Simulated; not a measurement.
The calculation used DFT PBE, scalar-relativistic, plane waves, PAW. All cells share a 420 eV cutoff and Γ-centred k meshes spaced at most about 0.3 Å⁻¹ (about 0.25 or finer for metals, 2π included). No spin polarisation.

These are static total energies at zero pressure.

Compare these two cells of W₃C₂, each relaxed at this level.

1.

```
CELL_PARAMETERS angstrom
-1.50242 2.16410 4.49305
1.50242 -2.16410 4.49305
1.50242 2.16410 -4.49305
ATOMIC_POSITIONS crystal
W 0.50000 0.00000 0.50000
W 0.84505 0.34505 0.50000
W 0.15495 0.65495 0.50000
C 0.32725 0.32725 0.00000
C 0.67275 0.67275 0.00000
```

2.

```
CELL_PARAMETERS angstrom
1.52872 0.88261 7.28541
-1.52872 0.88261 7.28541
0.00000 -1.76521 7.28541
ATOMIC_POSITIONS crystal
W 0.00000 0.00000 0.00000
W 0.21990 0.21990 0.21990
W 0.78011 0.78011 0.78011
C 0.39310 0.39310 0.39310
C 0.60690 0.60690 0.60690
```

Task: Which form is favoured at zero pressure, and by what margin per atom?

Result: Cell 1 is lower, by 82 meV/atom. Cell 1 has space group Immm (No. 71), 11.7 Å³/atom and no gap on its mesh; cell 2 has the anti-tetradymite type, space group R-3m (No. 166), 11.8 Å³/atom and no gap. Counting C atoms around W (those within 1.25 times the shortest such distance or 1.15 times the sum of covalent radii, 1.27 where that leaves under three; a slash parts the counts of unlike sites), cell 1 has W 4 and cell 2 has W 3/6. Even the lower one lies +0.08 eV/atom against the reference forms of the elements (uncorrected), so neither is stable at this level. In cell 1, W on a site of symmetry mmm is surrounded by 4 C at 2.16 Å and 12 W at 2.98–3.10 Å; around W on a site of symmetry mm2 lie 4 C at 2.16–2.17 Å, 1 W at 2.78 Å and 11 W at 2.98–3.14 Å; C is surrounded by 6 W at 2.16–2.17 Å. In cell 2, W on a site of symmetry -3m is surrounded by 6 C at 2.20 Å; around W on a site of symmetry 3m lie 3 C at 2.12 Å and 12 W at 2.92–3.06 Å; around C lie 6 W at 2.12–2.20 Å. Origin: cell 1, invented, then shaken at random and relaxed again; cell 2, invented. The lowest form computed isn't among them: it has the anti-corundum type, space group R-3c (No. 167), 11.8 Å³/atom and lies 8 meV/atom below the best shown.

Spin–orbit coupling, which can matter for W, is left out. Cells relaxed within their symmetry can be saddle points. Some candidate types were left out of the draw beforehand, so a known form may be missing.
